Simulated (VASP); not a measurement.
Input of a VASP 6.6.1 run:

INCAR

```
ALGO = Fast
EDIFF = 1E-6
ENCUT = 520
GGA = PE
ISIF = 2
ISMEAR = -1
LASPH = T
LCHARG = F
LREAL = F
LWAVE = F
NBANDS = 25
NELM = 100
PREC = Accurate
SIGMA = 0.05
```

KPOINTS

```
k-points
0
Gamma
  5 5 3
```

The input POSCAR:

```
LaScO2
1.0
    3.3723200000      0.0023940000      0.0026420000
   -1.6840860000      2.9216110000     -0.0023720000
    0.0031430000     -1.9506140000      5.7822980000
La Sc O
1 1 2
Direct
    0.5057394627      0.9905768283      0.4884707576
    1.0614815956      0.9952139944      0.9807000976
    0.2382479478      0.5171143834      0.7867560863
    0.7914244244      0.5141675149      0.1934135290
```

Potentials or basis: VASP PAW PBE potentials, release 64 (La, Sc_sv, O).

The run is started by

```sh
$ cat potpaw_PBE.64/La/POTCAR potpaw_PBE.64/Sc_sv/POTCAR potpaw_PBE.64/O/POTCAR > POTCAR
$ mpirun -np 1 vasp_std > vasp.out
```

Problem. Estimate the largest force.

Solution. 1.343 eV/Å.

Problem. Predict the pressure.

Solution. -0.6 GPa.

Stress tensor (GPa, compression positive):
```
 0.21 -0.22 -0.41
-0.22 -3.33  0.82
-0.41  0.82  1.33
```

Caveat: the k mesh is coarse (spacing up to 0.45 Å⁻¹), so the values aren't converged; forces of over 1 eV/Å show positions far from the minimum, so gaps and moduli don't describe the material at rest. The run has no spin-orbit coupling, so splittings on La are missing.

Timing: the PBE single point behind this (4 atoms in its input) took 2.7 min of wall time on one MPI rank of Intel Xeon Platinum 8488C (Sapphire Rapids). The host was shared with other jobs.
